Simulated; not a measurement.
## Levels of theory for AlBAs₂ (ordering on zincblende)

All numbers come from an electronic-structure code. The cell comes from a prototype generator: it can be a known phase or a hypothetical one. No magnetic order is allowed.

Structure: AlBAs₂ as one 4-atom ordering (R3m) on the zincblende lattice, at its r2SCAN minimum. It is trigonal, R3m (No. 160); a = 3.694 Å, c = 18.573 Å in the conventional setting, 18.29 Å³ an atom. B has 4 As at 2.07–2.23 Å; Al has 4 As at 2.35–2.46 Å; As has 3 B at 2.23 Å and 1 Al at 2.46 Å; As has 1 B at 2.07 Å and 3 Al at 2.35 Å.

```cif
data_structure
_symmetry_space_group_name_H-M 'R3m:H'
_symmetry_Int_Tables_number 160
_cell_length_a 3.6943
_cell_length_b 3.6943
_cell_length_c 18.5730
_cell_angle_alpha 90.000
_cell_angle_beta 90.000
_cell_angle_gamma 120.000
_cell_volume 219.53
loop_
_atom_site_label
_atom_site_type_symbol
_atom_site_symmetry_multiplicity
_atom_site_Wyckoff_symbol
_atom_site_fract_x
_atom_site_fract_y
_atom_site_fract_z
_atom_site_occupancy
B1 B 3 a 0.00000 0.00000 0.00214 1
Al1 Al 3 a 0.33333 0.66667 0.16737 1
As1 As 3 a 0.33333 0.66667 0.29997 1
As2 As 3 a 0.00000 0.00000 0.11385 1
```

Relaxed lattice by functional, symmetry kept:
```
functional  k mesh  a (Å)   c (Å)  volume (Å³/atom)
       PBE   8×8×8  3.715  18.718             18.65
    r2SCAN   8×8×8  3.694  18.573             18.29
```

On this one geometry the levels give:

| level | k mesh | gap (eV) | kind | edges | least direct gap (eV) | rough cost |
| --- | --- | --- | --- | --- | --- | --- |
| PBE+SOC | 8×8×8 | 0.45 | indirect | Γ → (0.133, -0.445, -0.445) | 0.49 | 100 core-seconds |
| r2SCAN | 8×8×8 | 0.83 | indirect | Γ → (0.133, -0.445, -0.445) | 0.87 | 40 core-seconds |
| HSE06 | 6×6×6 | 1.19 | indirect | Γ → (0.133, -0.445, -0.445) | 1.35 | 11 core-minutes |
| PBE0 | 6×6×6 | 1.85 | indirect | Γ → (0.133, -0.445, -0.445) | 2.00 | 11 core-minutes |

PBE+SOC: smearing of 0.02 eV; the others have fixed occupations.
Wave cutoffs: 420 eV, 500 eV (r2SCAN).
Points off the special ones are mesh points or PBE's searched band edges, reused at the other levels. PBE's own run along the path (0.59 eV) came before the search for the edges and missed one, so it isn't listed.
Costs come from shared machines and give only the order. The runs had 2 threads of Arm Neoverse V1, with other jobs on the host.

The HSE06 gap is indirect, 1.19 eV (Γ to k = (0.133, -0.445, -0.445)), below the direct gap of 1.35 eV at Γ.

Direct and least gap lie within 0.04 eV at some levels, so the kind of gap isn't settled.

Only the levels marked +SOC include spin-orbit coupling.

Coordinates of k points refer to the reciprocal vectors of the primitive cell of the runs.
